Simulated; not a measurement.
## Trial structures of InAs₃: starts and ends

Method: DFT PBE, scalar-relativistic, plane waves, PAW. Settings: cutoff 420 eV, Γ-centred meshes spaced at most about 0.3 Å⁻¹, and about 0.25 Å⁻¹ or finer for metals (2π included), Gaussian smearing. No spin polarisation in the final relaxations.

Each guess was relaxed in cell and atoms at zero pressure, within the symmetry of its start. These are static total energies at zero pressure. Coordination counts As atoms around In (those within 1.25 times the shortest such distance or 1.15 times the sum of covalent radii; a plus sign parts nearer from farther groups; the shortest distance is added where it is long for a bond).

```
guess    made from  start group  V start (Å³/atom)  end group  V end (Å³/atom)  coordination at the end  gap on mesh (eV)  E over the lowest end (meV/atom)
    1   TlPd3 type       I4/mmm               21.0     I4/mmm             20.8                   In 8+6                 0                               280
    2  random cell       P6/mmm               25.6     P6/mmm             21.7                     In 2                 0                               177
    3   YbPd3 type        Pm-3m               23.6          ?                ?                        ?                 ?                                 ?
    4   Zr3Ag type       P4/mmm               28.4     P4/mmm             21.3         In 12 from 3.1 Å                 0                               289
    5  random cell        Im-3m               29.0      Im-3m             22.1                     In 6                 0                                 0
    6   Tm3Mg type       P4/mmm               31.2     P4/mmm             22.5         In 10 from 3.3 Å                 0                               204
```

Guess 3 as it starts:

```cif
data_structure
_symmetry_space_group_name_H-M 'Pm-3m'
_symmetry_Int_Tables_number 221
_cell_length_a 4.5561
_cell_length_b 4.5561
_cell_length_c 4.5561
_cell_angle_alpha 90.000
_cell_angle_beta 90.000
_cell_angle_gamma 90.000
_cell_volume 94.57
loop_
_atom_site_label
_atom_site_type_symbol
_atom_site_symmetry_multiplicity
_atom_site_Wyckoff_symbol
_atom_site_fract_x
_atom_site_fract_y
_atom_site_fract_z
_atom_site_occupancy
In1 In 1 a 0.00000 0.00000 0.00000 1
As1 As 3 c 0.00000 0.50000 0.50000 1
```

Q: Fill in the missing row: what does this guess relax into, and where does it rank?

A: It ends in the Cu3Au (L1_2) type, space group Pm-3m (No. 221), with a = 4.398 Å, 21.3 Å³/atom and no gap. It lies 287 meV/atom over the lowest end, within the noise of guess 1 and within the noise of guess 4. Counting As atoms around In, this end has In 12 from 3.1 Å and the lowest (guess 5) has In 6.

```
CELL_PARAMETERS angstrom
4.39812 0.00000 0.00000
0.00000 4.39812 0.00000
0.00000 0.00000 4.39812
ATOMIC_POSITIONS crystal
In 0.00000 0.00000 0.00000
As 0.00000 0.50000 0.50000
As 0.50000 0.00000 0.50000
As 0.50000 0.50000 0.00000
```

Energies over the elements count from the elements' standard structures at the same level, with no fitted energy shifts.

Q: Is the lowest end bound against the elements?

A: No: its formation energy is +0.07 eV/atom. The separate elements lie lower, so it is unstable against them.

The k mesh leaves some 4 meV/atom of noise in the energy of each metallic cell. The reference form of As is held partly by dispersion forces, which this level lacks. Cells relaxed within their symmetry can be saddle points. A lower structure may well exist outside this small set. Some candidate types were left out of the draw beforehand, so a known form may be missing.

Timing: 6 of the runs behind this (PBE cell relaxation; inputs of 4 atoms) took 46 s to 11 min of wall time each (median 2.3 min), on one thread of Intel Xeon at 2.7 GHz. Launch command: `dft run input.yaml --threads 1 --pin off --max-ram 2560MiB --backend cpu --events-out ev --progress --plain --runs-dir out`. The hosts were shared, and the program was a development build.
